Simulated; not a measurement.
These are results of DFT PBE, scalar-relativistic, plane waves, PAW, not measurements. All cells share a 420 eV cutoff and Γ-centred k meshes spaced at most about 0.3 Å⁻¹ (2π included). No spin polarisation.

Each guess is relaxed in cell and atoms at zero pressure, on a coarse mesh first where it starts far from rest and then on a converged one. The steps can't lower the symmetry of the start, but it can rise. Energies are static (0 K, no zero-point motion).

Two unrelaxed guesses for Mg3ZnS4:

A.

```yaml
crystal:
  lattice:
    - [5.42980, 0.00000, 0.00000]
    - [0.00000, 5.42980, 0.00000]
    - [0.00000, 0.00000, 5.42980]
  atoms:
    - { symbol: Mg, position: [0.50000, 0.00000, 0.50000] }
    - { symbol: Mg, position: [0.50000, 0.50000, 0.00000] }
    - { symbol: Mg, position: [0.00000, 0.50000, 0.50000] }
    - { symbol: Zn, position: [0.00000, 0.00000, 0.00000] }
    - { symbol: S, position: [0.25000, 0.75000, 0.75000] }
    - { symbol: S, position: [0.25000, 0.25000, 0.25000] }
    - { symbol: S, position: [0.75000, 0.75000, 0.25000] }
    - { symbol: S, position: [0.75000, 0.25000, 0.75000] }
```

B.

```yaml
crystal:
  lattice:
    - [3.83945, -5.42980, 0.00000]
    - [3.83945, 5.42980, 0.00000]
    - [0.00000, 0.00000, 3.83945]
  atoms:
    - { symbol: Mg, position: [0.00000, 0.50000, 0.50000] }
    - { symbol: Mg, position: [0.50000, 0.00000, 0.50000] }
    - { symbol: Mg, position: [0.50000, 0.50000, 0.00000] }
    - { symbol: Zn, position: [0.00000, 0.00000, 0.00000] }
    - { symbol: S, position: [0.75000, 0.25000, 0.00000] }
    - { symbol: S, position: [0.75000, 0.75000, 0.50000] }
    - { symbol: S, position: [0.25000, 0.25000, 0.50000] }
    - { symbol: S, position: [0.25000, 0.75000, 0.00000] }
```

Question: Do they relax into the same structure? If not, which is lower?

Answer: No. A ends lower, by 70 meV/atom. A: P-43m at 20.0 Å³/atom → P-43m at 22.4 Å³/atom; B: Cmmm at 20.0 Å³/atom → Cmmm at 17.6 Å³/atom. Counting S atoms around Mg and Zn (those within 1.25 times the shortest such distance or 1.15 times the sum of covalent radii, 1.27 where that leaves under three), the end of A has Mg 4, Zn 4 and the end of B has Mg 6, Zn 6. End of A. Conventional cell: a = 5.635 Å. Mg is surrounded by 4 S at 2.46 Å; around Zn lie 4 S at 2.38 Å; S is surrounded by 1 Zn at 2.38 Å and 3 Mg at 2.46 Å. End of B. Conventional cell: a = 7.344 Å, b = 10.427 Å, c = 3.676 Å. Mg on a site of symmetry 2/m is surrounded by 6 S at 2.60–2.61 Å; Zn is surrounded by 6 S at 2.57–2.61 Å; S on a site of symmetry m2m has 5 Mg at 2.60–2.61 Å and 1 Zn at 2.61 Å; 2 more sites not described.

Shaken at random and relaxed again, the end of A came back. Shaken at random and relaxed again, the end of B came back. Neither end is the lowest form computed: that has Mg and Zn ordered on zinc blende sites, space group P-4m2 (No. 115) and lies 2 meV/atom below the better end. Some candidate types were left out of the draw beforehand, so a known form may be missing.
